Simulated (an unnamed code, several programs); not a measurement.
MgSnSb2 as one 4-atom ordering (R3m) on the zincblende lattice, relaxed with PBE in the unnamed code (plane waves, PAW): it is trigonal, R3m (No. 160); a = 4.690 Å, c = 22.567 Å in the conventional setting, 35.83 Å³ an atom. Around Mg lie 4 Sb at 2.77–2.96 Å; around Sn lie 4 Sb at 2.80–2.96 Å; around Sb lie 3 Mg at 2.77 Å and 1 Sn at 2.80 Å; around Sb lie 1 Mg at 2.96 Å and 3 Sn at 2.96 Å. The cell was then scaled with its shape and fractional coordinates held, which makes it stiffer than a relaxed compression. Spin-unpolarised throughout. Whether this structure exists isn't addressed.

```tsv
V (Å³/atom)	E (meV/atom)
33.680	15.90
35.830	0.00
36.905	3.36
37.980	12.78
```

Problem. Pass a cubic E = c₀ + c₁u + c₂u² + c₃u³, with u = V − 36.099 Å³, through these points.

Solution. c₀ = 0.21, c₁ = +1.599, c₂ = 2.982, c₃ = -0.1489 (meV and Å³).

Problem. Where is the minimum, and what bulk modulus follows?

Solution. dE/du = 0 at u = -0.263, so V₀ = 35.84 Å³. B = V₀ d²E/dV² = 35.84 × (2c₂ + 6c₃u) = 35.84 × 6.199 = 222 meV/Å³, and 1 meV/Å³ is 0.16022 GPa: 36 GPa. A third-order Birch-Murnaghan fit to all five points gives 35.83 Å³ and 35 GPa.

Problem. Predict the energy and the pressure at the withheld volume, 34.755 Å³.

Solution. With u = -1.344: E ≈ 3.81 meV and P = −dE/dV ≈ +1.16 GPa. The run gives 3.76 meV and, from its stress, +1.15 GPa.

Cost: 5 of the runs behind this (PBE single point; inputs of 4 atoms) took 3 to 3.4 s of wall time each (median 3.1 s), on 2 threads of Intel Xeon 6975P-C (Granite Rapids). Launch command: `dft run input.yaml --threads 2 --pin off --max-ram 2764MiB --backend cpu --events-out ev --progress --plain --runs-dir out`. The hosts were shared with other jobs. The unnamed code was a development build.
